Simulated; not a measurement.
Computed with DFT PBE, scalar-relativistic, plane waves, PAW. Settings: cutoff 420 eV, Γ-centred meshes spaced at most about 0.3 Å⁻¹, and about 0.25 Å⁻¹ or finer for metals (2π included), Gaussian smearing. No spin polarisation.

Formation energies are uncorrected and refer to the elements' standard structures at the same level (N₂ as a molecule).

Temperature and zero-point effects are left out. Larger cells and other orderings weren't all tried, so the list isn't exhaustive.

A search for LaLu₂N₃ gave 10 distinct relaxed structures. Coordination counts N atoms around La and Lu (those within 1.25 times the shortest such distance or 1.15 times the sum of covalent radii, 1.27 where that leaves under three; a plus sign parts nearer from farther groups). Cells relaxed within their symmetry can be saddle points.

**Question.** What is the best candidate for LaLu₂N₃?

**Answer.** The one with La and Lu ordered on rock salt sites, space group P-3m1 (No. 164), reached from: a cell proposed by chemical analogy. It has a = 3.483 Å, c = 8.627 Å, 15.1 Å³/atom, no gap on the mesh. La has 6 N at 2.58 Å, 6 La at 3.48 Å and 6 Lu at 3.58 Å; Lu has 6 N at 2.42 Å, 9 Lu at 3.37–3.48 Å and 3 La at 3.58 Å; around N on a site of symmetry -3m lie 6 Lu at 2.42 Å; N on a site of symmetry 3m has 3 Lu at 2.42 Å and 3 La at 2.58 Å. Its energy over the elements is −1.53 eV/atom. Whether it is stable depends on the other phases of the system, which aren't compared here. An observed structure of this formula, if there is one, may be missing.

```xyz
6
Lattice="3.4828 0.0000 0.0000 -1.7414 3.0162 0.0000 0.0000 0.0000 8.6265" Properties=species:S:1:pos:R:3 pbc="T T T"
La    0.0000    0.0000    0.0000
Lu    1.7414    1.0054    5.6669
Lu    0.0000    2.0108    2.9596
N     0.0000    0.0000    4.3133
N     1.7414    1.0054    1.6125
N     0.0000    2.0108    7.0140
```

**Question.** How much higher is the P-4m2 structure with 18.3 Å³/atom and coordination La 4, Lu 5 (reached from: Zr2CuSb3 type (P-4m2))?

**Answer.** 0.41 eV/atom. It has no gap on its mesh.

**Question.** How much higher is the I4/mmm structure with 15.4 Å³/atom and coordination La 6, Lu 1+5 (reached from: a cell proposed by chemical analogy)?

**Answer.** 50 meV/atom. It has no gap on its mesh.
